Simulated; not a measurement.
## TiBr3 in the ReO3-type structure

Computed with an electronic-structure code (plane waves, PAW, 420 eV cutoff): PBE, scalar-relativistic, collinear spin, Γ-centred 6×6×6 mesh, 0.05 eV Gaussian smearing; PAW files: the program's generated set soft_2.

```yaml
crystal:
  lattice:
    - [5.14417, 0.00000, 0.00000]
    - [0.00000, 5.14417, 0.00000]
    - [0.00000, 0.00000, 5.14417]
  atoms:
    - { symbol: Ti, position: [0.00000, 0.00000, 0.00000] }
    - { symbol: Br, position: [0.50000, 0.00000, 0.00000] }
    - { symbol: Br, position: [0.00000, 0.00000, 0.50000] }
    - { symbol: Br, position: [0.00000, 0.50000, 0.00000] }
```

The start was a prototype's sites filled with these elements. The Crystallography Open Database lists the compound in space groups P-1, R-3, so this is a trial structure. The ideal cubic cell shuts out tilts of the octahedra, which such structures often take.

Magnetic state: ferromagnetic, site spin moments Ti 0.85 μB.

Cell and atoms are those of this level's equilibrium.

The cell has space group Pm-3m (read at 0.01 Å). In it the stress is 0.02, 0.02, 0.02, 0.00, 0.00, 0.00 GPa and the largest force component 0.000 eV/Å. Each change below starts from this cell, without further relaxation. Stress is in GPa, positive in compression, in the order xx, yy, zz, yz, xz, xy; energies are counted from the cell above and are free energies with the smearing's entropy, which match forces and stress in a metal.

**Question.** What happens when atom 4 (Br) is moved by 0.12 Å along y?

**Answer.** The energy changes by 41.6 meV per cell, and the force on it along the shift is -0.720 eV/Å (−F/u = 6.00 eV/Å²). Stress: 0.14, 0.75, 0.14, 0.00, 0.00, 0.00. Spin moments: Ti 0.82 μB.
```
atom  Fx (eV/Å)      Fy     Fz
 Ti1      0.000   0.325  0.000
 Br2      0.000   0.197  0.000
 Br3      0.000   0.197  0.000
 Br4      0.000  -0.720  0.000
```
In a harmonic crystal the energy would rise by −½F·u = ½ × 6.00 × 0.12² eV = 43.2 meV, close to the run's value; the rest is anharmonic or numerical.

**Question.** What happens when atom 3 (Br) is moved by 0.08 Å along y?

**Answer.** The energy changes by 2.8 meV per cell, and the force on it along the shift is -0.069 eV/Å (−F/u = 0.86 eV/Å²). Stress: 0.00, 0.00, 0.05, 0.00, 0.00, 0.00.
```
atom  Fx (eV/Å)      Fy     Fz
 Ti1      0.000  -0.042  0.000
 Br2      0.000  -0.020  0.000
 Br3      0.000  -0.069  0.000
 Br4      0.000   0.131  0.000
```
In a harmonic crystal the energy would rise by −½F·u = ½ × 0.86 × 0.08² eV = 2.8 meV, which matches.

**Question.** A single strain component, atoms carried along, gave the stress -0.19, -0.19, -0.62, 0.00, 0.00, 0.00. Which component, and about how large?

**Answer.** An engineering strain of 1 % in zz; the energy changes by 2.6 meV per cell.

**Question.** What stress follows from an engineering strain of 3 % in yz, atoms carried along?

**Answer.** 0.02, 0.04, 0.04, -0.46, 0.00, 0.00 GPa; the energy changes by 5.9 meV per cell.
The change of the stress over the strain gives a clamped-atom stiffness of about 15.4 GPa for this component.
In a harmonic crystal the energy would rise by V(½Cε² − σ₀ε), with σ₀ the stress of the unstrained cell, = 5.9 meV, which matches.

**Question.** All atoms and the cell are disturbed at random:
```
CELL_PARAMETERS angstrom
5.14493 -0.06533 0.00525
-0.06533 5.19200 0.02006
0.00525 0.02006 5.08844
ATOMIC_POSITIONS crystal
Ti 0.00058 0.00176 0.00086
Br 0.50010 0.99596 0.00241
Br 0.00233 0.99515 0.50510
Br 0.99699 0.50713 0.99164
```
Give the energy change, the stress and the forces.

**Answer.** 18.6 meV per cell; stress 0.04, -0.30, 0.65, -0.14, -0.03, 0.38 GPa.
```
atom  Fx (eV/Å)      Fy      Fz
 Ti1     -0.003   0.074   0.094
 Br2      0.011   0.077   0.040
 Br3     -0.009   0.094  -0.208
 Br4      0.001  -0.245   0.073
```

**Question.** All atoms and the cell are disturbed at random:
```
CELL_PARAMETERS angstrom
5.19569 -0.00381 0.01147
-0.00381 5.11778 -0.03375
0.01147 -0.03375 5.13702
ATOMIC_POSITIONS crystal
Ti 0.98987 0.01103 0.01145
Br 0.50147 0.99078 0.00794
Br 0.99644 0.00175 0.48600
Br 0.01221 0.49644 0.99461
```
Give the energy change, the stress and the forces.

**Answer.** 42.6 meV per cell; stress -0.30, 0.51, 0.86, 0.18, -0.03, 0.03 GPa. Spin moments: Ti 0.81 μB.
| atom | Fx (eV/Å) | Fy | Fz |
| --- | --- | --- | --- |
| Ti1 | 0.036 | -0.152 | -0.329 |
| Br2 | -0.054 | -0.017 | -0.171 |
| Br3 | 0.033 | -0.047 | 0.629 |
| Br4 | -0.015 | 0.216 | -0.129 |

The run wasn't fully tested for a lower electronic state. The program warned that the potential is rough where the density is thin (voids or gaps), so long spacings are poorly fixed. Site moments are of spin, integrated over atomic spheres. Compounds of this kind are often insulators, Mott or charge-transfer ones with an open 3d shell, so the metal found may come from the functional, which lacks a U or exact exchange, or from the structure. The moments were started parallel, and the real magnetic order may be another.

Time and hardware: 7 timed runs behind this (inputs of 4 atoms) needed 13 to 71 s of wall time each (median 27 s), on 2 threads of Arm Neoverse V2. Launch command: `dft run input.yaml --threads 2 --pin off --max-ram 2662MiB --backend cpu --events-out ev --progress --plain --runs-dir out`. The hosts were shared with other jobs. The program was a development build.
